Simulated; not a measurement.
Computed with an electronic-structure code (plane waves, PAW, 420 eV cutoff): PBE, scalar-relativistic, no spin polarisation, 10×10×10 k-mesh, Gaussian smearing of 0.05 eV; PAW files: the program's generated set soft_2.

A compound XP has these computed properties.

```
Space group                                           : P-6m2 (No. 187)
Conventional cell                                     : a = 3.908 Å, b = 3.908 Å, c = 3.561 Å, α = 90.00°, β = 90.00°, γ = 120.00°
Volume                                                : 23.55 Å³/atom
Band gap                                              : zero (semimetal)
Density of states at the Fermi level                  : about 0.02 states/(eV·atom) (so small a value isn't resolved on this mesh)
Bader charges                                         : X 1.72; P -1.72 e
Formation energy from the elements (0 K, uncorrected) : -1.34 eV/atom
Bulk modulus (Birch–Murnaghan)                        : 79 GPa
Pressure derivative B0′                               : 3.9
```

Sites: X on 1a, P on 1f.

Task: Which element is X?
A. Y
B. Rb
C. Sr
D. Nb

Result: A. X is Y, so the compound is YP.

This is a trial structure; measured cells of the compound in the Crystallography Open Database are in space group Fm-3m (rock salt).

Wall times with 2 atoms in the input, where recorded: PBE fixed-volume relaxation (7 runs), 9.8 to 11 s each; PBE single point, 16 s. They ran on 2 threads of Arm Neoverse V2. The times give a sense of scale, and aren't a controlled comparison. The hosts were shared with other jobs. The program was a development build.
